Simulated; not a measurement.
## Zr3Sn, a known structure type with other elements, at an estimated volume

```xyz
8
Lattice="5.5457 0.0014 0.0027 0.0014 5.5423 -0.0006 0.0027 -0.0006 5.5482" Properties=species:S:1:pos:R:3 pbc="T T T"
Sn    5.4176    5.3426    0.1480
Sn    2.8328    2.6460    2.9377
Zr    1.4949    0.1263    2.7936
Zr    2.7075    4.2421    0.0265
Zr    4.1270    0.1176    2.4060
Zr    2.8431    1.4511    5.5091
Zr    0.0498    2.7010    4.1016
Zr    5.4547    2.9352    1.3169
```

Level: r2SCAN, no spin polarisation; 500 eV; 3×3×3 Γ-centred mesh; gaussian occupations (width 0.0385 eV); the program, fixed geometry.

- Forces: The largest is on Sn1: 4.96 eV/Å, components (2.05, 2.51, -3.76). It makes 143° with the line to a nearest neighbour, Zr5 at 2.62 Å, pointing away from it.
- Electronic structure: It is a metal, with about 9.7 states/eV a cell as the mean within 0.25 eV of the Fermi level, mostly Zr d (86 %).
- Formation energy: -0.14 eV an atom against the elements' usual phases (free molecules for gases, crystals otherwise, with no correction for O₂ or N₂), so it is bound against them; other compounds may still compete. Relaxing would lower it.
- Stress: The pressure is 10.7 GPa (compression positive), so with the atoms held at these fractions the cell would first expand; the forces are large, so a full relaxation may end otherwise. The principal stresses 6.0, 11.6, 14.5 GPa differ, so its shape would change too.
- Contacts: Sn–Zr at 2.62 Å: least valence density 0.38 e/Å³ and ELF 0.24 there. Zr–Zr at 2.66 Å: least valence density 0.36 e/Å³ and ELF 0.20 there. These are pseudo-fields; inside the PAW spheres they differ from the all-electron ones.

Origin: a known structure type with other elements, at an estimated volume, so it need not be a known compound. Caveats: many states at the Fermi level without spin polarisation, so a magnetic state may lie lower; the k mesh is coarse if the cell is a metal; atoms or cell far from equilibrium.

Run time: the run behind this (8 atoms in its input) took 21 s (wall time) on one thread (processor not recorded). The program was a development build.
